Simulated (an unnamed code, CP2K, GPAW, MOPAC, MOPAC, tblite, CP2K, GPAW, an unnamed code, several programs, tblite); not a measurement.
# BaSrO2: cheap methods against density-functional theory

BaSrO2 is computed with 9 methods, from the cheapest up to r2SCAN.

Method: no spin polarisation, static lattice; gaps from single points on the cell relaxed beforehand with r²SCAN, in MOPAC, tblite, CP2K, GPAW, the unnamed code (versions at each run).

## Step 1: The structure to begin with

The structure is tetragonal, space group P4/mmm (No. 123). The conventional cell has a = 3.800 Å, b = 3.800 Å, c = 5.368 Å, α = 90.00°, β = 90.00°, γ = 90.00°. Sr (site symmetry 4/mmm) has 6 O at 2.68 to 2.69 Å as nearest neighbours. O (site symmetry 4/mmm) is surrounded by 2 Sr at 2.68 Å and 4 Ba at 2.69 Å. Around Ba (site symmetry 4/mmm) lie 6 O at 2.68 to 2.69 Å. O (site symmetry 4/mmm) is surrounded by 2 Ba at 2.68 Å and 4 Sr at 2.69 Å.

As a file:

```cif
data_structure
_symmetry_space_group_name_H-M 'P4/mmm'
_symmetry_Int_Tables_number 123
_cell_length_a 3.7996
_cell_length_b 3.7996
_cell_length_c 5.3685
_cell_angle_alpha 90.000
_cell_angle_beta 90.000
_cell_angle_gamma 90.000
_cell_volume 77.50
loop_
_atom_site_label
_atom_site_type_symbol
_atom_site_symmetry_multiplicity
_atom_site_Wyckoff_symbol
_atom_site_fract_x
_atom_site_fract_y
_atom_site_fract_z
_atom_site_occupancy
Sr1 Sr 1 a 0.00000 0.00000 0.00000 1
O1 O 1 b 0.00000 0.00000 0.50000 1
Ba1 Ba 1 d 0.50000 0.50000 0.50000 1
O2 O 1 c 0.50000 0.50000 0.00000 1
```

The structure type (ordered alloy on rocksalt lattice) is imposed and need not be the compound's stable one.

## Step 2: PM6 (semi-empirical, MOPAC 23.2.5)

The gap of PM6 and PM7 is a difference of Hartree-Fock-like orbital energies, with no screening; it often comes out too large, and it hangs on the parameters.

Contents of run.mop:

```
PM6 1SCF GRADIENTS AUX(PRECISION=6) THREADS=1
crystal as a cluster of 3x3x2 conventional cells

Sr 0.000000 1 0.000000 1 0.000000 1
O 0.000000 1 0.000000 1 2.684235 1
Ba 1.899785 1 1.899785 1 2.684235 1
O 1.899785 1 1.899785 1 0.000000 1
Sr 0.000000 1 0.000000 1 5.368470 1
O 0.000000 1 0.000000 1 8.052705 1
Ba 1.899785 1 1.899785 1 8.052705 1
O 1.899785 1 1.899785 1 5.368470 1
Sr 0.000000 1 3.799570 1 0.000000 1
O 0.000000 1 3.799570 1 2.684235 1
Ba 1.899785 1 5.699355 1 2.684235 1
O 1.899785 1 5.699355 1 0.000000 1
Sr 0.000000 1 3.799570 1 5.368470 1
O 0.000000 1 3.799570 1 8.052705 1
Ba 1.899785 1 5.699355 1 8.052705 1
O 1.899785 1 5.699355 1 5.368470 1
Sr 0.000000 1 7.599141 1 0.000000 1
O 0.000000 1 7.599141 1 2.684235 1
Ba 1.899785 1 9.498926 1 2.684235 1
O 1.899785 1 9.498926 1 0.000000 1
Sr 0.000000 1 7.599141 1 5.368470 1
O 0.000000 1 7.599141 1 8.052705 1
Ba 1.899785 1 9.498926 1 8.052705 1
O 1.899785 1 9.498926 1 5.368470 1
Sr 3.799570 1 0.000000 1 0.000000 1
O 3.799570 1 0.000000 1 2.684235 1
Ba 5.699355 1 1.899785 1 2.684235 1
O 5.699355 1 1.899785 1 0.000000 1
Sr 3.799570 1 0.000000 1 5.368470 1
O 3.799570 1 0.000000 1 8.052705 1
Ba 5.699355 1 1.899785 1 8.052705 1
O 5.699355 1 1.899785 1 5.368470 1
Sr 3.799570 1 3.799570 1 0.000000 1
O 3.799570 1 3.799570 1 2.684235 1
Ba 5.699355 1 5.699355 1 2.684235 1
O 5.699355 1 5.699355 1 0.000000 1
Sr 3.799570 1 3.799570 1 5.368470 1
O 3.799570 1 3.799570 1 8.052705 1
Ba 5.699355 1 5.699355 1 8.052705 1
O 5.699355 1 5.699355 1 5.368470 1
Sr 3.799570 1 7.599141 1 0.000000 1
O 3.799570 1 7.599141 1 2.684235 1
Ba 5.699355 1 9.498926 1 2.684235 1
O 5.699355 1 9.498926 1 0.000000 1
Sr 3.799570 1 7.599141 1 5.368470 1
O 3.799570 1 7.599141 1 8.052705 1
Ba 5.699355 1 9.498926 1 8.052705 1
O 5.699355 1 9.498926 1 5.368470 1
Sr 7.599141 1 0.000000 1 0.000000 1
O 7.599141 1 0.000000 1 2.684235 1
Ba 9.498926 1 1.899785 1 2.684235 1
O 9.498926 1 1.899785 1 0.000000 1
Sr 7.599141 1 0.000000 1 5.368470 1
O 7.599141 1 0.000000 1 8.052705 1
Ba 9.498926 1 1.899785 1 8.052705 1
O 9.498926 1 1.899785 1 5.368470 1
Sr 7.599141 1 3.799570 1 0.000000 1
O 7.599141 1 3.799570 1 2.684235 1
Ba 9.498926 1 5.699355 1 2.684235 1
O 9.498926 1 5.699355 1 0.000000 1
Sr 7.599141 1 3.799570 1 5.368470 1
O 7.599141 1 3.799570 1 8.052705 1
Ba 9.498926 1 5.699355 1 8.052705 1
O 9.498926 1 5.699355 1 5.368470 1
Sr 7.599141 1 7.599141 1 0.000000 1
O 7.599141 1 7.599141 1 2.684235 1
Ba 9.498926 1 9.498926 1 2.684235 1
O 9.498926 1 9.498926 1 0.000000 1
Sr 7.599141 1 7.599141 1 5.368470 1
O 7.599141 1 7.599141 1 8.052705 1
Ba 9.498926 1 9.498926 1 8.052705 1
O 9.498926 1 9.498926 1 5.368470 1
Tv 11.398711 1 0.000000 1 0.000000 1
Tv 0.000000 1 11.398711 1 0.000000 1
Tv 0.000000 1 0.000000 1 10.736940 1
```

On the command line:

```console
mopac run.mop
```

Standard output (excerpt; [...] marks lines left out):

```text
[...]
           Empirical Formula: O36 Sr18 Ba18  =    72 atoms
[...]
     SCF FIELD WAS ACHIEVED
[...]
                                                       MOPAC v23.2.5 Linux
          FINAL HEAT OF FORMATION =      -8847.41917 KCAL/MOL =  -37017.60179 KJ/MOL
          H.o.F. per unit cell    =       -491.52329 KCAL, for 18 unit cells, unit cell = O2 Sr1 Ba1
          GRADIENT NORM           =        937.13394          =       110.44230 PER ATOM
          IONIZATION POTENTIAL    =          8.873954 EV
          HOMO LUMO ENERGIES (EV) =         -8.874 -5.609
          NO. OF FILLED LEVELS    =        144
          MOLECULAR WEIGHT        =       4625.0784         POINT GROUP:  Cs
          VOLUME OF UNIT CELL     =       1395.057 CUBIC ANGSTROMS
          DENSITY                 =          5.505 GRAMS/CC
                              A   =         11.399 ANGSTROMS
                              B   =         11.399 ANGSTROMS
                              C   =         10.737 ANGSTROMS
[...]
                             CARTESIAN COORDINATES
   1   Sr        0.000000000     0.000000000     0.000000000
   2    O        0.000000000     0.000000000     2.684235000
   3   Ba        1.899785000     1.899785000     2.684235000
   4    O        1.899785000     1.899785000     0.000000000
   5   Sr        0.000000000     0.000000000     5.368470000
   6    O        0.000000000     0.000000000     8.052705000
   7   Ba        1.899785000     1.899785000     8.052705000
   8    O        1.899785000     1.899785000     5.368470000
   9   Sr        0.000000000     3.799570000     0.000000000
  10    O        0.000000000     3.799570000     2.684235000
  11   Ba        1.899785000     5.699355000     2.684235000
  12    O        1.899785000     5.699355000     0.000000000
  13   Sr        0.000000000     3.799570000     5.368470000
[...]
 * JOB ENDED NORMALLY *
[...]
```

Run time: 6.7 s. Hardware: 1 thread of Arm Neoverse V1, shared host; peak memory 0.025 GiB.

Gap 3.27 eV. The 72 atoms of the cluster fold only a few k-points onto the zone centre, so gap and energy may not be converged in the cluster's size. The state is unphysical (a heat of formation of -123 kcal/mol an atom), so these numbers say nothing of the crystal.

## Step 3: PM7 (semi-empirical, MOPAC 23.2.5)

Contents of run.mop:

```
PM7 1SCF GRADIENTS AUX(PRECISION=6) THREADS=1
crystal as a cluster of 3x3x2 conventional cells

Sr 0.000000 1 0.000000 1 0.000000 1
O 0.000000 1 0.000000 1 2.684235 1
Ba 1.899785 1 1.899785 1 2.684235 1
O 1.899785 1 1.899785 1 0.000000 1
Sr 0.000000 1 0.000000 1 5.368470 1
O 0.000000 1 0.000000 1 8.052705 1
Ba 1.899785 1 1.899785 1 8.052705 1
O 1.899785 1 1.899785 1 5.368470 1
Sr 0.000000 1 3.799570 1 0.000000 1
O 0.000000 1 3.799570 1 2.684235 1
Ba 1.899785 1 5.699355 1 2.684235 1
O 1.899785 1 5.699355 1 0.000000 1
Sr 0.000000 1 3.799570 1 5.368470 1
O 0.000000 1 3.799570 1 8.052705 1
Ba 1.899785 1 5.699355 1 8.052705 1
O 1.899785 1 5.699355 1 5.368470 1
Sr 0.000000 1 7.599141 1 0.000000 1
O 0.000000 1 7.599141 1 2.684235 1
Ba 1.899785 1 9.498926 1 2.684235 1
O 1.899785 1 9.498926 1 0.000000 1
Sr 0.000000 1 7.599141 1 5.368470 1
O 0.000000 1 7.599141 1 8.052705 1
Ba 1.899785 1 9.498926 1 8.052705 1
O 1.899785 1 9.498926 1 5.368470 1
Sr 3.799570 1 0.000000 1 0.000000 1
O 3.799570 1 0.000000 1 2.684235 1
Ba 5.699355 1 1.899785 1 2.684235 1
O 5.699355 1 1.899785 1 0.000000 1
Sr 3.799570 1 0.000000 1 5.368470 1
O 3.799570 1 0.000000 1 8.052705 1
Ba 5.699355 1 1.899785 1 8.052705 1
O 5.699355 1 1.899785 1 5.368470 1
Sr 3.799570 1 3.799570 1 0.000000 1
O 3.799570 1 3.799570 1 2.684235 1
Ba 5.699355 1 5.699355 1 2.684235 1
O 5.699355 1 5.699355 1 0.000000 1
Sr 3.799570 1 3.799570 1 5.368470 1
O 3.799570 1 3.799570 1 8.052705 1
Ba 5.699355 1 5.699355 1 8.052705 1
O 5.699355 1 5.699355 1 5.368470 1
Sr 3.799570 1 7.599141 1 0.000000 1
O 3.799570 1 7.599141 1 2.684235 1
Ba 5.699355 1 9.498926 1 2.684235 1
O 5.699355 1 9.498926 1 0.000000 1
Sr 3.799570 1 7.599141 1 5.368470 1
O 3.799570 1 7.599141 1 8.052705 1
Ba 5.699355 1 9.498926 1 8.052705 1
O 5.699355 1 9.498926 1 5.368470 1
Sr 7.599141 1 0.000000 1 0.000000 1
O 7.599141 1 0.000000 1 2.684235 1
Ba 9.498926 1 1.899785 1 2.684235 1
O 9.498926 1 1.899785 1 0.000000 1
Sr 7.599141 1 0.000000 1 5.368470 1
O 7.599141 1 0.000000 1 8.052705 1
Ba 9.498926 1 1.899785 1 8.052705 1
O 9.498926 1 1.899785 1 5.368470 1
Sr 7.599141 1 3.799570 1 0.000000 1
O 7.599141 1 3.799570 1 2.684235 1
Ba 9.498926 1 5.699355 1 2.684235 1
O 9.498926 1 5.699355 1 0.000000 1
Sr 7.599141 1 3.799570 1 5.368470 1
O 7.599141 1 3.799570 1 8.052705 1
Ba 9.498926 1 5.699355 1 8.052705 1
O 9.498926 1 5.699355 1 5.368470 1
Sr 7.599141 1 7.599141 1 0.000000 1
O 7.599141 1 7.599141 1 2.684235 1
Ba 9.498926 1 9.498926 1 2.684235 1
O 9.498926 1 9.498926 1 0.000000 1
Sr 7.599141 1 7.599141 1 5.368470 1
O 7.599141 1 7.599141 1 8.052705 1
Ba 9.498926 1 9.498926 1 8.052705 1
O 9.498926 1 9.498926 1 5.368470 1
Tv 11.398711 1 0.000000 1 0.000000 1
Tv 0.000000 1 11.398711 1 0.000000 1
Tv 0.000000 1 0.000000 1 10.736940 1
```

On the command line:

```console
mopac run.mop
```

Standard output (excerpt; [...] marks lines left out):

```text
[...]
           Empirical Formula: O36 Sr18 Ba18  =    72 atoms
[...]
     SCF FIELD WAS ACHIEVED
[...]
                                                       MOPAC v23.2.5 Linux
          FINAL HEAT OF FORMATION =      -3445.00095 KCAL/MOL =  -14413.88396 KJ/MOL
          H.o.F. per unit cell    =       -191.38894 KCAL, for 18 unit cells, unit cell = O2 Sr1 Ba1
          GRADIENT NORM           =         29.95970          =       3.53078 PER ATOM
          IONIZATION POTENTIAL    =          3.911157 EV
          HOMO LUMO ENERGIES (EV) =         -3.911 -2.630
          NO. OF FILLED LEVELS    =        144
          MOLECULAR WEIGHT        =       4625.0784         POINT GROUP:  Cs
          VOLUME OF UNIT CELL     =       1395.057 CUBIC ANGSTROMS
          DENSITY                 =          5.505 GRAMS/CC
                              A   =         11.399 ANGSTROMS
                              B   =         11.399 ANGSTROMS
                              C   =         10.737 ANGSTROMS
[...]
 * JOB ENDED NORMALLY *
[...]
```

Run time: 2.7 s. Hardware: 1 thread of Arm Neoverse V1, shared host; peak memory 0.026 GiB.

Gap 1.28 eV. The 72 atoms of the cluster fold only a few k-points onto the zone centre, so gap and energy may not be converged in the cluster's size.

Further single points at scaled volumes (the reference cell, shape and fractional coordinates held; logs not shown):

```csv
volume (Å³/atom),"energy (meV/atom, from the lowest)"
17.05,54.5
18.21,16.2
19.38,0.0
20.54,32.6
21.70,106.5
```

No fit is made from these points.

## Step 4: GFN2-xTB (tight binding, tblite 0.8.0)

Contents of run.py:

```python
import json
from ase import Atoms
from ase.build import make_supercell
from ase.units import Bohr, GPa, Hartree
from tblite.interface import Calculator

atoms = Atoms(['Sr', 'O', 'Ba', 'O'],
              cell=[[3.79957, 0.0, -0.0], [0.0, 3.79957, -0.0], [-0.0, -0.0, 5.36847]],
              scaled_positions=[[-0.0, 0.0, 0.0], [-0.0, 0.0, 0.5], [0.5, 0.5, 0.5], [0.5, 0.5, -0.0]],
              pbc=True)
cluster = make_supercell(atoms, [[3, 0, 0], [0, 3, 0], [0, 0, 2]])
calc = Calculator('GFN2-xTB', cluster.numbers, cluster.positions / Bohr, lattice=cluster.cell[:] / Bohr, periodic=cluster.pbc)
calc.set('temperature', 0.02 / Hartree)
calc.set('max-iter', 150)
res = calc.singlepoint()
levels = res.get('orbital-energies') * Hartree
nv = round(res.get('orbital-occupations').sum() / 2)
cells = len(cluster) // len(atoms)
out = {'energy_per_cell': res.get('energy') * Hartree / cells, 'homo': levels[nv - 1], 'lumo': levels[nv],
       'stress': (-res.get('virial') * Hartree / cluster.get_volume() / GPa).tolist(), 'charges': res.get('charges')[:len(atoms)].tolist(), 'electrons': 2 * nv / cells}
json.dump(out, open('results.json', 'w'))
for key, value in out.items():
    print(key, value)
```

On the command line:

```console
python run.py
```

Standard output:

```text
------------------------------------------------------------
  cycle        total energy    energy error   density error
------------------------------------------------------------
      1     -140.7832207425  -1.4089872E+02   5.6418418E-01
      2     -159.0499826968  -1.8266762E+01   4.2451239E-01
      3     -153.4699034300   5.5800793E+00   2.5471446E-01
      4     -23.03500746718   1.3043490E+02   9.4651944E-01
      5     -127.3792862390  -1.0434428E+02   3.8762039E-01
      6     -165.4648242255  -3.8085538E+01   1.4070423E-01
      7     -166.0925908638  -6.2776664E-01   1.2765277E-01
      8     -166.0659936531   2.6597211E-02   1.5102837E-01
      9     -165.8268208571   2.3917280E-01   1.0759937E-01
     10     -165.9524042629  -1.2558341E-01   5.4108500E-02
     11     -166.1216936138  -1.6928935E-01   3.7803723E-02
     12     -166.1836276983  -6.1934085E-02   2.2486643E-02
     13     -166.1966886203  -1.3060922E-02   1.9184366E-02
     14     -166.1956150289   1.0735914E-03   1.7590123E-02
     15     -166.2038974457  -8.2824169E-03   1.3287188E-02
     16     -166.2032264572   6.7098851E-04   1.1394889E-02
     17     -166.2126677269  -9.4412696E-03   1.1902216E-02
     18     -166.2137080152  -1.0402883E-03   1.0474050E-02
     19     -166.2133454607   3.6255449E-04   1.0879081E-02
     20     -166.2124687504   8.7671029E-04   1.1666444E-02
     21     -166.2145540009  -2.0852505E-03   1.0501626E-02
     22     -166.2152810471  -7.2704628E-04   9.4849980E-03
     23     -166.2148575831   4.2346409E-04   1.0292168E-02
     24     -166.2157063208  -8.4873779E-04   9.2412420E-03
     25     -166.2163084485  -6.0212766E-04   5.5702359E-03
     26     -166.2163604985  -5.2049981E-05   5.0511635E-03
     27     -166.2163442663   1.6232138E-05   5.0933157E-03
[... 67 lines of this table left out ...]
     95     -166.2164092435  -6.1405927E-08   4.2279288E-05
     96     -166.2164092377   5.8625460E-09   4.5064203E-05
     97     -166.2164092630  -2.5339773E-08   3.7585625E-05
     98     -166.2164092754  -1.2369526E-08   3.3325840E-05
     99     -166.2164092712   4.1606540E-09   3.3923774E-05
    100     -166.2164092782  -7.0156716E-09   3.1635361E-05
    101     -166.2164092736   4.6728132E-09   3.2841067E-05
    102     -166.2164092767  -3.1265301E-09   3.2884344E-05
    103     -166.2164092844  -7.7003222E-09   2.9871576E-05
    104     -166.2164092859  -1.4873933E-09   3.0240872E-05
    105     -166.2164092970  -1.1156175E-08   3.0423236E-05
    106     -166.2164093094  -1.2343975E-08   2.3799743E-05
    107     -166.2164093238  -1.4397273E-08   1.7070703E-05
------------------------------------------------------------

energy_per_cell -251.27660431631796
homo -12.657408209788654
lumo -12.657408209064213
stress [[-15.078731659781939, -6.680977019362904e-06, -9.959187361129186e-06], [-6.680977019181662e-06, -15.078731659765236, -9.959624218822406e-06], [-9.959187361043466e-06, -9.959624218716615e-06, -16.37056760930227]]
charges [0.66808030462668, -0.4787491997936839, 0.3155187153935942, -0.5048138192507852]
electrons 16.0
```

No gap; pressure -15.5 GPa. The 72 atoms of the cluster fold only a few k-points onto the zone centre, so gap and energy may not be converged in the cluster's size.

Further single points at scaled volumes (the reference cell, shape and fractional coordinates held; logs not shown):

```
volume (Å³/atom)  energy (meV/atom, from the lowest)
           17.05                                 0.0
           18.21                               113.2
           19.38                               226.2
           20.54                               337.4
           21.70                               446.0
```

The lowest point lies at the end of the range, so no fit is made.

[end of part 1 of 3]
